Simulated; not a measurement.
# Stability checks on a candidate for Al₃InAs₄

The cell was found from a structure generator's guess, not taken from experiment.

Theory: DFT PBE, scalar-relativistic, plane waves, PAW. Settings of the last relaxation (8-atom cell): 420 eV, 8×4×6 k points, Gaussian smearing of 0.02 eV, no spin polarisation.

```
CELL_PARAMETERS angstrom
4.12361 0.00000 0.00000
0.00000 8.25455 0.00000
0.00000 0.00000 5.83735
ATOMIC_POSITIONS crystal
Al 0.00000 0.74218 0.00009
Al 0.00000 0.25782 0.00009
Al 0.50000 0.50000 0.50101
In 0.50000 0.00000 0.50023
As 0.50000 0.73645 0.76078
As 0.00000 0.00000 0.21901
As 0.50000 0.26355 0.76078
As 0.00000 0.50000 0.25801
```

Formation energies are uncorrected and refer to the elements' standard structures at the same level.

Problem. These tests were run: energy against the elements; phonons on a 2×1×1 q mesh. What do they show?

Solution.

```json
{"test": "energy against the elements", "result": "−0.417 eV/atom"}
{"test": "phonons on a 2×1×1 q mesh", "result": "no imaginary mode on the mesh, but the interpolation dips to 10i cm⁻¹ between its points"}
```

It fails none of these tests. Other phases of the system weren't compared here, so this isn't yet thermodynamic stability.

The reference form of As is held partly by dispersion forces, which this level lacks. The run for the phonons used an 8×4×6 k mesh.

Wall times, where recorded: PBE single point (8 atoms), 4.6 s; PBE cell relaxation (8 atoms), 41 s; PBE phonon run, 23 min. They ran on 4 threads of Arm Neoverse V1. Launch command: `dft run input.yaml --threads 4 --pin off --max-ram 8192MiB --backend cpu --events-out ev --progress --plain --runs-dir out`. The times give a sense of scale, and aren't a controlled comparison. The hosts were shared with other jobs. The program was a development build.
